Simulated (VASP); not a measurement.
# ZnCu2SnS4 under strain

Aim: follow the gap and pressure of ZnCu2SnS4 through compression, expansion and shear. All runs use PBE. The start is a cell from a database of measured crystal structures.

Program: VASP 6.6.1. Level of theory: PBE; plane waves and PAW (Zn, Cu, Sn_d, S). Results are calculated unless marked as measured.

### Step 1. Set-up

It takes space group I-4 (No. 82, tetragonal). The conventional cell has a = 5.434 Å, b = 5.434 Å, c = 10.850 Å, α = 90.00°, β = 90.00°, γ = 90.00°. Zn has 4 S at 2.33 Å nearest. Nearest to Cu lie 4 S at 2.33 Å. Cu has 4 S at 2.33 Å nearest. Nearest to Sn lie 4 S at 2.41 Å. S has 1 Zn at 2.33 Å and 2 Cu at 2.33 Å and 1 Sn at 2.41 Å nearest. Farther neighbours and most contacts between anions are not listed.

As a file:

```xyz
8
Lattice="-2.7171 2.7171 5.4248 2.7171 -2.7171 5.4248 2.7171 2.7171 -5.4248" Properties=species:S:1:pos:R:3 pbc="T T T"
Zn    2.7171    0.0000    2.7124
Cu    0.0000    0.0000    0.0000
Cu    0.0000    2.7171    2.7124
Sn    0.0000    0.0000    5.4248
S     4.1093    1.3227    1.3910
S     1.3227    1.3249   -1.3910
S    -1.3922    1.3944    6.8158
S     1.3944    1.3922    4.0338
```

### Step 2. Reference run

A single point writes out the density, ELF and the potential. PBE, the usual starting point, adds the gradient of the density.

The input, INCAR:

```
SYSTEM = ZnCu2SnS4
PREC = Accurate
ENCUT = 400
EDIFF = 1E-06
NELM = 100
ISMEAR = -1
SIGMA = 0.05
LREAL = .FALSE.
ALGO = Normal
GGA = PE
NBANDS = 44
LASPH = .TRUE.
LORBIT = 11
LWAVE = .FALSE.
LCHARG = .TRUE.
ISIF = 2
LELF = .TRUE.
LVHAR = .TRUE.
```

The input, POSCAR:

```
ZnCu2SnS4
1.0
   -2.7171000000      2.7171000000      5.4248000000
    2.7171000000     -2.7171000000      5.4248000000
    2.7171000000      2.7171000000     -5.4248000000
Zn Cu Sn S
1 2 1 4
Direct
    0.2500000000      0.7500000000      0.5000000000
    0.0000000000      0.0000000000      0.0000000000
    0.7500000000      0.2500000000      0.5000000000
    0.5000000000      0.5000000000      0.0000000000
    0.3716100000      0.8844100000      0.9996000000
    0.1155900000      0.1151900000      0.4872000000
    0.8848100000      0.3720100000      0.0004000000
    0.6279900000      0.6283900000      0.5128000000
```

The input, KPOINTS:

```
Automatic mesh
0
Gamma
6 6 6
0 0 0
```

PAW data sets: Zn, Cu, Sn_d and S (PBE family, release 64).

Started as:

```
$ mpirun -np 8 vasp_std
```

What it wrote:

```text
[banner, memory and clock lines left out]
running    8 mpi-ranks, on    1 nodes
 distrk:  each k-point on    8 cores,    1 groups
 distr:  one band on    1 cores,    8 groups

 POSCAR found type information on POSCAR ZnCuSnS
 POSCAR found :  4 types and       8 ions
|                                                                             |
|           W    W    AA    RRRRR   N    N  II  N    N   GGGG   !!!           |
|           W    W   A  A   R    R  NN   N  II  NN   N  G    G  !!!           |
|           W    W  A    A  R    R  N N  N  II  N N  N  G       !!!           |
|           W WW W  AAAAAA  RRRRR   N  N N  II  N  N N  G  GGG   !            |
|           WW  WW  A    A  R   R   N   NN  II  N   NN  G    G                |
|           W    W  A    A  R    R  N    N  II  N    N   GGGG   !!!           |
|                                                                             |
|     For optimal performance we recommend to set                             |
|       NCORE = 2 up to number-of-cores-per-socket                            |
|     NCORE specifies how many cores store one orbital (NPAR=cpu/NCORE).      |
|     This setting can greatly improve the performance of VASP for DFT.       |
|     The default, NCORE=1 might be grossly inefficient on modern             |
|     multi-core architectures or massively parallel machines. Do your        |
|     Unfortunately you need to use the default for GW and RPA                |
|     calculations (for HF NCORE is supported but not extensively tested      |
|     yet).                                                                   |
|                                                                             |

 LDA part: xc-table for (Slater+PW92), standard interpolation
|                                                                             |
|           W    W    AA    RRRRR   N    N  II  N    N   GGGG   !!!           |
|           W    W   A  A   R    R  NN   N  II  NN   N  G    G  !!!           |
|           W    W  A    A  R    R  N N  N  II  N N  N  G       !!!           |
|           W WW W  AAAAAA  RRRRR   N  N N  II  N  N N  G  GGG   !            |
|           WW  WW  A    A  R   R   N   NN  II  N   NN  G    G                |
|           W    W  A    A  R    R  N    N  II  N    N   GGGG   !!!           |
|                                                                             |
|     The number of bands has been changed from the values supplied in        |
|     The orbitals not found in the WAVECAR file will be initialized with     |
|     random numbers, which is usually adequate. For correlated               |
|     calculations, however, you should redo the groundstate calculation.     |
|     I found NBANDS = 44. Now, NBANDS = 48.                                  |
|                                                                             |

 POSCAR, INCAR and KPOINTS ok, starting setup
 FFT: planning ... GRIDC
 FFT: planning ... GRID_SOFT
 FFT: planning ... GRID
 WAVECAR not read
 entering main loop
       N       E                     dE             d eps       ncg     rms          rms(c)
DAV:   1     0.667171748345E+03    0.66717E+03   -0.27023E+04  3512   0.160E+03
DAV:   2     0.780646109850E+02   -0.58911E+03   -0.56196E+03  3480   0.448E+02
DAV:   3    -0.271908522484E+02   -0.10526E+03   -0.10255E+03  4208   0.183E+02
DAV:   4    -0.344939617536E+02   -0.73031E+01   -0.72319E+01  4440   0.498E+01
DAV:   5    -0.348800829729E+02   -0.38612E+00   -0.38581E+00  5200   0.121E+01    0.170E+01
DAV:   6    -0.342674175393E+02    0.61267E+00   -0.29304E+01  5376   0.846E+01    0.124E+01
DAV:   7    -0.324163951391E+02    0.18510E+01   -0.93753E+00  4896   0.724E+01    0.816E+00
DAV:   8    -0.326142616945E+02   -0.19787E+00   -0.27438E+00  5424   0.165E+01    0.363E+00
DAV:   9    -0.325198375494E+02    0.94424E-01   -0.91429E-01  4864   0.164E+01    0.771E-01
DAV:  10    -0.325141412803E+02    0.56963E-02   -0.70884E-02  5248   0.485E+00    0.246E-01
DAV:  11    -0.325151082407E+02   -0.96696E-03   -0.11586E-02  5544   0.152E+00    0.213E-01
DAV:  12    -0.325154394294E+02   -0.33119E-03   -0.13841E-03  5504   0.784E-01    0.736E-02
DAV:  13    -0.325155946598E+02   -0.15523E-03   -0.43254E-04  4496   0.208E-01    0.461E-02
DAV:  14    -0.325155868647E+02    0.77950E-05   -0.20869E-04  5264   0.274E-01    0.217E-02
DAV:  15    -0.325155904217E+02   -0.35570E-05   -0.53898E-05  5208   0.123E-01    0.657E-03
DAV:  16    -0.325155924554E+02   -0.20337E-05   -0.69533E-06  4376   0.234E-02    0.281E-03
DAV:  17    -0.325155926376E+02   -0.18216E-06   -0.10185E-06  2848   0.168E-02
   1 F= -.32515593E+02 E0= -.32515429E+02  d E =-.326294E-03
```

Elapsed: 42 s, on 8 MPI ranks of Intel Xeon Platinum 8488C (Sapphire Rapids), shared host; peak memory 1.6 GiB; 5.2 min of CPU time.

Lines that name or quote the potential files are left out of all logs, and their timing lines are given in words.

From OUTCAR (step 2):

```text
ion  position               nearest neighbor table
   1  0.250  0.750  0.500-   8 2.33   7 2.33   6 2.33   5 2.33
   2  0.000  0.000  0.000-   5 2.33   8 2.33   7 2.33   6 2.33
   3  0.750  0.250  0.500-   7 2.33   6 2.33   5 2.33   8 2.33
   4  0.500  0.500  0.000-   8 2.41   7 2.41   6 2.41   5 2.41
   5  0.372  0.884  1.000-   1 2.33   2 2.33   3 2.33   4 2.41
   6  0.116  0.115  0.487-   1 2.33   2 2.33   3 2.33   4 2.41
   7  0.885  0.372  0.000-   1 2.33   2 2.33   3 2.33   4 2.41
   8  0.628  0.628  0.513-   1 2.33   2 2.33   3 2.33   4 2.41

  LATTYP: Found a body centered tetragonal cell.
 ALAT       =     5.4342000000
 C/A-ratio  =     1.9965404291

 Subroutine GETGRP returns: Found  4 space group operations
 (whereof  4 operations were pure point group operations)

The static configuration has the point symmetry S_4 .

 Found     36 irreducible k-points:

   k-points           NKPTS =     36   k-points in BZ     NKDIM =     36   number of bands    NBANDS=     48

   dimension x,y,z NGX =    48 NGY =   48 NGZ =   48
   dimension x,y,z NGXF=    96 NGYF=   96 NGZF=   96

   ENCUT  =  400.0 eV  29.40 Ry    5.42 a.u.  10.84 10.84 10.84*2*pi/ulx,y,z

   NELECT =      72.0000    total number of electrons

 k-points in reciprocal lattice and weights: Automatic mesh
   0.00000000  0.00000000  0.00000000       0.005
   0.16666667  0.00000000  0.00000000       0.037
   0.33333333 -0.00000000  0.00000000       0.037
   0.50000000 -0.00000000  0.00000000       0.019
   0.16666667  0.16666667  0.00000000       0.037
   0.33333333  0.16666667  0.00000000       0.037
  -0.33333333 -0.16666667  0.50000000       0.037
   0.50000000  0.16666667  0.00000000       0.037
   0.50000000 -0.16666667 -0.33333333       0.037
[...]
-0.33333333 -0.33333333  0.33333333       0.009
   0.50000000  0.50000000  0.50000000       0.005

 average (electrostatic) potential at core
       1 -34.5927       2 -65.4781       3 -65.4493       4-102.9528       5 -87.1376
       6 -87.1376       7 -87.1376       8 -87.1376

 E-fermi :   5.0564

 k-point     1 :       0.0000    0.0000    0.0000
  band No.  band energies     occupation
    ...
     32       3.3601      2.00000
     33       3.5112      2.00000
     34       4.7869      1.99091
     35       4.7869      1.99091
     36       4.8679      1.95489
     37       5.1867      0.13758
     38       6.9162      0.00000
     39       7.7819      0.00000
     40       8.6822      0.00000
     41       8.6823      0.00000
    ...

 k-point     2 :       0.1667    0.0000    0.0000
  band No.  band energies     occupation
    ...
     32       3.4774      2.00000
     33       3.5774      2.00000
     34       4.2316      2.00000
     35       4.5812      1.99985
     36       4.7611      1.99457
     37       5.8780      0.00000
     38       7.3217      0.00000
     39       7.9799      0.00000
     40       8.4400      0.00000
     41       8.5355      0.00000
    ...

 k-point     3 :       0.3333   -0.0000    0.0000
  band No.  band energies     occupation
    ...
     32       3.5539      2.00000
     33       3.6663      2.00000
     34       3.9409      2.00000
     35       4.1530      2.00000
     36       4.5496      1.99992
     37       6.4472      0.00000
     38       7.8907      0.00000
     39       8.2022      0.00000
     40       8.3408      0.00000
     41       8.8641      0.00000
    ...

  Total        1.9822132      1.9822132      1.8752254      0.0000001      0.0000000      0.0000000
  in kB       19.8246708     19.8246708     18.7546557      0.0000007      0.0000000      0.0000000
  external PRESSURE =      19.4679991 kB  Pullay stress =       0.0000000 kB

  energy-cutoff  :      400.00
  volume of cell :      160.20
      direct lattice vectors                 reciprocal lattice vectors
    -2.717100000  2.717100000  5.424800000     0.000000000  0.184019727  0.092169297
     2.717100000 -2.717100000  5.424800000     0.184019727  0.000000000  0.092169297
     2.717100000  2.717100000 -5.424800000     0.184019727  0.184019727  0.000000000

 POSITION                                       TOTAL-FORCE (eV/Angst)
 -----------------------------------------------------------------------------------
      2.71710      0.00000      2.71240        -0.000000      0.000000     -0.000000
      0.00000      0.00000      0.00000        -0.000000      0.000000     -0.000000
      0.00000      2.71710      2.71240        -0.000000      0.000000      0.000000
      0.00000      0.00000      5.42480        -0.000000      0.000000     -0.000000
      4.10934      1.32268      1.39103         0.531472     -0.141321      0.184919
      1.32268      1.32486     -1.39103        -0.141321     -0.531472     -0.184919
     -1.39224      1.39442      6.81583        -0.531472      0.141321      0.184919
      1.39442      1.39224      4.03377         0.141321      0.531472     -0.184919
 -----------------------------------------------------------------------------------
    total drift:                                0.000020      0.000019      0.000023

  FREE ENERGIE OF THE ION-ELECTRON SYSTEM (eV)
  ---------------------------------------------------
  free  energy   TOTEN  =       -32.5155926376 eV

  energy  without entropy=      -32.5152663434  energy(sigma->0) =      -32.51542949

 total charge
# of ion       s       p       d       tot
------------------------------------------
    1        0.531   0.482   9.799  10.812
    2        0.354   0.344   9.269   9.966
    3        0.353   0.343   9.270   9.966
    4        1.100   1.131  10.116  12.347
    5        1.327   2.389   0.000   3.716
    6        1.327   2.389   0.000   3.716
    7        1.327   2.389   0.000   3.716
    8        1.327   2.389   0.000   3.716
--------------------------------------------------
tot          7.647  11.855  38.454  57.956

[... 3 further parts left out ...]
```

The gap is read on the k-mesh alone, so it is an upper bound where the band edges lie off the mesh, and a coarse mesh can show a gap where there is none.

This step gave:

| Item | Value |
| --- | --- |
| SCF cycles | 17 |
| electrons | 72 |
| bands | 48 |
| irreducible k-points | 36 |
| symmetry operations | 4 |
| free energy (TOTEN) | -32.52 eV |
| energy at zero smearing | -32.52 eV |
| Fermi energy | 5.056 eV |
| pressure | 1.947 GPa |
| metallic, judged on the points sampled | no |
| valence top at k | 0, 0, 0 |
| conduction bottom at k | 0, 0, 0 |
| least direct gap at k | 0, 0, 0 |
| gap on the k-mesh | 0.3188 eV |
| least direct gap on the k-mesh | 0.3188 eV |

Force by atom:

```csv
atom,x (eV/Å),y (eV/Å),z (eV/Å),size
Zn1,0.000,0.000,0.000,0.000
Cu2,0.000,0.000,0.000,0.000
Cu3,0.000,0.000,0.000,0.000
Sn4,0.000,0.000,0.000,0.000
S5,0.531,-0.141,0.185,0.580
S6,-0.141,-0.531,-0.185,0.580
S7,-0.531,0.141,0.185,0.580
S8,0.141,0.531,-0.185,0.580
```

Electrostatic potential energy in the ac plane of the conventional cell at fractional y = 0.000, with atoms of Zn and Cu and Sn within 0.2 Å of it. With pseudopotentials it is smooth inside the atoms' cores, unlike the true potential.

Values in eV, 24 rows by 15 columns, each cell a mean:
```
-45 -34 -12   1   3   4   4   4   4   4   3   2  -4 -24 -41
-20 -12  -1   2   3   3   4   4   4   4   3   2   1  -6 -17
  0   1   2   2   2   3   3   3   3   3   3   2   2   1   1
  3   3   3   2   2   1  -1  -4  -3   0   2   2   2   3   3
  4   4   3   3   1  -5 -22 -31 -28 -13   0   2   3   3   4
  4   4   4   3   0 -16 -38 -49 -45 -28  -5   2   3   4   4
  4   4   4   3   1 -13 -34 -44 -41 -24  -3   2   3   4   4
  3   3   3   3   2  -2 -12 -20 -17  -6   1   2   3   3   3
  0   0   1   2   2   2   1   1   1   2   2   2   2   1   0
-16  -9  -3   0   2   3   3   3   3   3   2   1  -1  -6 -14
-49 -43 -18  -3   1   3   4   4   4   3   2  -1  -8 -33 -48
-51 -51 -36  -6   0   3   4   4   4   3   2  -2 -19 -49 -51
-51 -51 -31  -5   0   3   4   4   4   3   2  -2 -15 -46 -51
-41 -30 -10  -2   1   3   3   4   3   3   2   0  -4 -20 -38
 -6  -3  -1   1   2   2   2   2   2   2   2   1   0  -2  -5
  1   2   2   2   1   0  -3  -5  -4  -1   1   2   2   2   1
  3   3   3   2   0  -6 -10 -10 -11  -9  -2   2   3   3   3
  4   4   3   2  -1 -10  -9  -7  -8 -11  -5   1   3   4   4
  4   4   3   2  -1  -9 -10  -8  -9 -11  -4   1   3   3   4
  4   3   3   2   0  -3  -9 -10 -10  -6  -1   1   2   3   4
  3   3   2   2   2   1   0  -1  -1   1   1   2   2   2   3
 -4  -1   1   2   2   3   3   3   3   3   3   2   1   0  -3
-31 -21  -5   1   3   3   4   4   4   4   3   2   0 -13 -28
-49 -38 -15   1   3   4   4   4   4   4   4   2  -5 -28 -45
```
Columns run along a (5.4 Å; values clipped at the 3rd and 97th percentile), rows up along c (10.8 Å), edges of the conventional cell, whose origin can differ from the input's. Atoms in or near the plane, at fractional coordinates: Zn at (0.50, 0.25), Cu at (0.00, 0.00), Cu at (0.50, 0.75), Sn at (0.00, 0.50).

Valence density in the ac plane of the conventional cell at fractional y = 0.000, with atoms of Zn and Cu and Sn within 0.2 Å of it. It is the smooth field of the valence electrons, not physical close to the nuclei.

Ten steps, logarithmic in the rise over the least value, from '0' (0 e/Å³) to '9' (15 e/Å³), each cell a mean:
```
973100000001258
432110000001124
111111000111111
001111122111100
000112566311000
000013799621000
000013798521000
000112344211000
111111111111111
221110000011122
753110000001246
974200000001368
874100000001268
542110000001235
111111000111111
001111122111100
000012576311000
000013899621000
000013798521000
000112354211000
001111111111110
211111000011112
652100000001136
973100000001269
```
Columns run along a (5.4 Å), rows up along c (10.8 Å), edges of the conventional cell, whose origin can differ from the input's. Atoms in or near the plane, at fractional coordinates: Zn at (0.50, 0.25), Cu at (0.00, 0.00), Cu at (0.50, 0.75), Sn at (0.00, 0.50).

ELF in the ac plane of the conventional cell at fractional y = 0.000, with atoms of Zn and Cu and Sn within 0.2 Å of it. It is the smooth field of the valence electrons, not physical close to the nuclei.

Ten even steps from '_' (0.01) to '@' (0.51), each cell a mean:
```
__..----::..________::----::__
::--==++++==..__..::++++==--::
::--**%%%%**--::::==##@@##==--
..--++%%##++------==**%%##==::
__..::====--::..::----====::__
____..::----______::--::..____
____..::----..____::----::..__
..::==**++----::::--==**++--..
--==**%%%%++--::--==##%%##++--
******####++::..::==**####****
==****++==::..____..--++****==
::::**++--..________..==**==..
::--**++--..______..::==**++::
++**####**==..__..--++##**##**
++++##%%%%**--::::++%%@@%%**++
::--++%%%%**------==##%%##==::
__..--==++==::..::--==++==::__
____..::----..____::--::..____
____..::----..____::----::____
__..==****==--::--==++**++::..
::--**@@@@**--::--++%%@@%%++::
----++%%%%**--..::==%%%%**==--
..::--==++--..____::====----..
____--::::..________..::--::__
```
Columns run along a (5.4 Å), rows up along c (10.8 Å), edges of the conventional cell, whose origin can differ from the input's. Atoms in or near the plane, at fractional coordinates: Zn at (0.50, 0.25), Cu at (0.00, 0.00), Cu at (0.50, 0.75), Sn at (0.00, 0.50).

The pressure is 1.95 GPa and the largest force 0.580 eV/Å, so the cell is not at a minimum at these settings.

[end of part 1 of 6]

[Lines on the potential files, build, host, timing and source positions are cut from VASP's logs without a mark.]

[Logs are printed without paths, hosts, clocks, repeated set-up lines and the standing remarks that a program may print on its own settings, such as how far it seeks lower states.]

[Hosts, paths, dates, database ids (printed as entryN), source tags and the programs' standing remarks are cut or masked in the printed files.]

[A measured line is paired with the nearest computed mode of its activity, which favours agreement.]

[In band tables of VASP the shares of atoms and orbitals are scaled to a sum of 1 inside the atoms' spheres.]
